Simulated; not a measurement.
The guess for In3Sb2As was made by a generator: random cell by space group and Wyckoff sites (P6/mmm, No. 191). The dimensions are guesses.

```
CELL_PARAMETERS angstrom
5.50307 0.00000 0.00000
-2.75154 4.76580 0.00000
0.00000 0.00000 6.61853
ATOMIC_POSITIONS crystal
In 0.33333 0.66667 0.50000
In 0.66667 0.33333 0.50000
In 0.00000 0.00000 0.00000
Sb 0.33333 0.66667 0.00000
Sb 0.66667 0.33333 0.00000
As 0.00000 0.00000 0.50000
```

These are results of DFT PBE, scalar-relativistic, plane waves, PAW, not measurements. Cutoff 420 eV, Gaussian smearing, Γ-centred meshes. Cell and atoms relax first on a coarse mesh, the cell is then made exact in the group found at 0.06 to 0.08 Å, and last on a converged mesh; the steps can't lower the symmetry of their start. No spin polarisation.

A guess keeps its type if space group and coordination stay and the shape of the cell changes little (axis ratios within about 15 %, angles within 6°); the volume may change.

Question: Does this structure survive the relaxation?

Answer: It keeps its type. The symmetry stays P6/mmm (No. 191). The volume per atom shrinks by 7.4 %, from 28.9 to 26.8 Å³. The shortest distance goes from 3.18 Å (In–As, In–Sb and In–In) to 3.05 Å (In–As and In–Sb). The ratio c/a of the conventional cell changes by a factor of 0.92. Counting neighbours within 15 % of an atom's shortest distance, the start has As 8, In 8, Sb 8 and the end As 8, In 8, Sb 8.

Formation energies are uncorrected and refer to the elements' standard structures at the same level.

Question: At what energy does it end?

Answer: +0.04 eV/atom. The separate elements lie lower, so it is unstable against them.

The last run used a 6×6×6 mesh for its 6-atom cell and Gaussian smearing of 0.10 eV. These runs have no spin–orbit coupling, which can matter for Sb. The reference form of As is held partly by dispersion forces, which this level lacks. A structure relaxed within its symmetry needn't be a true minimum. Another cell of the same search, in P1, lies 65 meV/atom lower, so this cell isn't the stable form at this level.

Time and hardware: 3 of the runs behind this (PBE cell relaxation; inputs of 6 atoms) took 26 s to 2.9 min of wall time each, on 1 to 4 threads of Arm Neoverse V1. Launch command of the longest: `dft run input.yaml --threads 4 --pin off --max-ram 10240MiB --backend cpu --events-out ev --progress --plain --runs-dir out`. The hosts were shared, and the program was a development build.
